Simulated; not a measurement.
Rb₂S built on the antifluorite prototype at its r2SCAN geometry, run in a PAW code at 2 levels of theory. Spin-unpolarised throughout; all numbers are computed.

The DDH-PBE0 input:
```yaml
crystal:
  lattice:
    - [0.0, 3.8844790349, 3.8844790349]
    - [3.8844790349, 0.0, 3.8844790349]
    - [3.8844790349, 3.8844790349, 0.0]
  atoms:
    - { symbol: S, position: [0.0, 0.0, 0.0] }
    - { symbol: Rb, position: [0.25, 0.25, 0.25] }
    - { symbol: Rb, position: [0.75, 0.75, 0.75] }
  host: atoms
kpoints:
  mp_grid: { grid: [4, 4, 4] }
  band_path:
    path:
      - [0.0, 0.0, 0.0]
      - [0.5, 0.0, 0.5]
      - [0.625, 0.25, 0.625]
      - [0.375, 0.375, 0.75]
      - [0.5, 0.5, 0.5]
      - [0.5, 0.25, 0.75]
      - [0.0, 0.5, 0.5]
    npoints: 1
hamiltonian:
  xc:
    exchange: pbe
    correlation: pbe
    exx: { coeff: inverse_dielectric }
scf:
  occupations: { method: fixed }
  n_extra_bands: 4
output:
  forces: true
  stress: true
  eigenvalues: true
```

Main results, then, where recorded, the levels near the gap in eV from the Fermi energy (columns number the bands from 0), one row a point of the path (Γ, X, U, K, L, W, X):
```
Crystal: 3 atoms, lattice volume = 117.227 Å³
Symmetry: 48 space group operations
Space group: Fm-3m (ITA 225)
```
```
ε∞ on k-mesh 4×4×4 of a primitive cell: xx 3.1896, yy 3.1896, zz 3.1896; 3/Tr ε∞, of that cell with its empty space = 0.31351623337072837
Basis set: ecut = 420 eV, 2277 PW (Γ)
Bands: 16, of which v1, the nominal top of the filled ones, is band 12 counted from 1 (11 counted from 0)
k-points: 8 of 64
hybrid outer 1: dexx = +1.199e-2 eV, tail = 1.16e-5 eV
hybrid outer 2: dexx = +8.108e-7 eV, tail = 1.67e-8 eV, Δε = 9.40e-4 eV
Free energy (F): -7446.711015 eV
Fermi energy:    1.878773 eV
--- Stress (GPa, compression-positive) ---
       -0.030260       0.000000       0.000000
        0.000000      -0.030260       0.000000
        0.000000       0.000000      -0.030260
  P = ⅓ Tr σ = -0.0303 GPa (-0.303 kbar)
```
```tsv
band_8	band_9	band_10	band_11	band_12	band_13	band_14
-10.945	-0.383	-0.383	-0.383	4.036	6.997	6.997
-10.253	-0.803	0.000	0.000	5.272	7.046	8.112
-10.237	-0.580	-0.171	-0.050	5.424	7.195	7.934
-10.237	-0.580	-0.171	-0.050	5.424	7.195	7.934
-10.239	-0.524	-0.173	-0.173	6.225	6.962	7.605
-10.232	-0.393	-0.393	-0.007	5.422	7.424	7.424
-10.253	-0.803	0.000	0.000	5.272	7.046	8.112
```

DDH-PBE0 gives an indirect gap of 4.04 eV, from X to Γ; the least direct gap is 4.42 eV at Γ.

PBE0. Against the first input these blocks differ (the band path and keys that only write files left aside):
```yaml
hamiltonian:
  xc: pbe0
```
(crystal.host left out)

```
Basis set: ecut = 420 eV, 2277 PW (Γ)
Bands: 16, of which v1, the nominal top of the filled ones, is band 12 counted from 1 (11 counted from 0)
k-points: 8 of 64
hybrid outer 1: dexx = +6.328e-3 eV, tail = 4.06e-6 eV
hybrid outer 2: dexx = +1.970e-7 eV, tail = 4.79e-9 eV, Δε = 6.82e-4 eV
Free energy (F): -7445.301222 eV
Fermi energy:    2.153467 eV
--- Stress (GPa, compression-positive) ---
        0.055507       0.000000       0.000000
        0.000000       0.055507       0.000000
        0.000000       0.000000       0.055507
  P = ⅓ Tr σ = 0.0555 GPa (0.555 kbar)
```
```tsv
band_8	band_9	band_10	band_11	band_12	band_13	band_14
-10.687	-0.381	-0.381	-0.381	3.615	6.526	6.526
-10.040	-0.798	0.000	0.000	4.855	6.576	7.628
-10.026	-0.577	-0.170	-0.049	5.003	6.725	7.456
-10.026	-0.577	-0.170	-0.049	5.003	6.725	7.456
-10.031	-0.521	-0.171	-0.171	5.795	6.504	7.145
-10.021	-0.390	-0.390	-0.007	5.003	6.950	6.950
-10.040	-0.798	0.000	0.000	4.855	6.576	7.628
```

PBE0 gives an indirect gap of 3.62 eV, from X to Γ; the least direct gap is 4.00 eV at Γ. The mean stress, +0.1 GPa, is small, and the program warns that its thresholds are loose for a hybrid's stress.

Totals of different functionals can't be compared.

The runs are scalar-relativistic, without spin-orbit coupling.

The meshes of the hybrids are coarse, so their gaps aren't converged to the digits shown.

Timing: 6 timed runs behind this (inputs of 3 atoms) took 2.6 to 63 s of wall time each (median 21 s), on 2 threads of Intel Xeon Platinum 8375C (Ice Lake). Of these: PBE band structure, 2.6 s; PBE relaxation, 5.7 s; r2SCAN relaxation, 14 s; PBE0 single point, 59 s. Launch command: `dft run input.yaml --threads 2 --pin off --max-ram 2211MiB --backend cpu --events-out ev --progress --plain --runs-dir out`. This isn't a like-for-like benchmark. The machines were shared, and the program was a development build.
